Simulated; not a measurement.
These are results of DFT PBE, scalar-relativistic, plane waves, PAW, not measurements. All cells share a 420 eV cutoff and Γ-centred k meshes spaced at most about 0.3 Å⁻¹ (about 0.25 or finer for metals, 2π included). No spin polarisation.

Each guess is relaxed in cell and atoms at zero pressure, on a coarse mesh first where it starts far from rest and then on a converged one. The steps can't lower the symmetry of the start, but it can rise. Energies are static (0 K, no zero-point motion).

Two unrelaxed guesses for Mg3SeO:

A.

```yaml
crystal:
  lattice:
    - [4.51322, 0.00000, 0.00000]
    - [-2.25661, 3.90856, 0.00000]
    - [0.00000, 0.00000, 5.06076]
  atoms:
    - { symbol: Mg, position: [0.64001, 0.00000, 0.50000] }
    - { symbol: Mg, position: [0.00000, 0.64001, 0.50000] }
    - { symbol: Mg, position: [0.35999, 0.35999, 0.50000] }
    - { symbol: Se, position: [0.00000, 0.00000, 0.00000] }
    - { symbol: O, position: [0.00000, 0.00000, 0.50000] }
```

B.

```yaml
crystal:
  lattice:
    - [4.18623, 0.00000, 0.00000]
    - [0.00000, 4.18623, 0.00000]
    - [0.00000, 0.00000, 4.18623]
  atoms:
    - { symbol: Mg, position: [0.50000, 0.50000, 0.00000] }
    - { symbol: Mg, position: [0.00000, 0.50000, 0.50000] }
    - { symbol: Mg, position: [0.50000, 0.00000, 0.50000] }
    - { symbol: Se, position: [0.50000, 0.50000, 0.50000] }
    - { symbol: O, position: [0.00000, 0.00000, 0.00000] }
```

Task: Do they relax into the same structure? If not, which is lower?

Result: No. A ends lower, by 0.78 eV/atom. A: P-62m at 17.9 Å³/atom → P-62m at 26.1 Å³/atom; B: Pm-3m at 14.7 Å³/atom → Pm-3m at 25.1 Å³/atom. Counting O or Se atoms around Mg (for each partner element, those within 1.25 times its shortest distance or 1.15 times the sum of covalent radii, where it is the nearest in units of that sum or under 1.3; a plus sign parts groups by distance over the sum of covalent radii), the end of A has Mg 1+2 and the end of B has Mg 2. End of A. Conventional cell: a = 5.606 Å, c = 4.802 Å. Mg is surrounded by 1 O at 1.93 Å and 2 Se at 3.08 Å; Se has 2 O at 2.40 Å and 6 Mg at 3.08 Å; around O lie 3 Mg at 1.93 Å and 2 Se at 2.40 Å. End of B. Conventional cell: a = 5.008 Å. Mg has 2 Se at 2.50 Å, 4 O at 3.54 Å and 8 Mg at 3.54 Å; around Se lie 6 Mg at 2.50 Å; O has 12 Mg at 3.54 Å (long against the sum of covalent radii).

Ends held by symmetry can be saddle points. Neither end is the lowest form computed: that has space group P4mm (No. 99) and lies 0.58 eV/atom below the better end. O stands nearly free of neighbours here, and without spin polarisation the energy of such atoms comes out too high. Some structure types and database cells were kept out of the candidates from the start, so a known form may be missing.
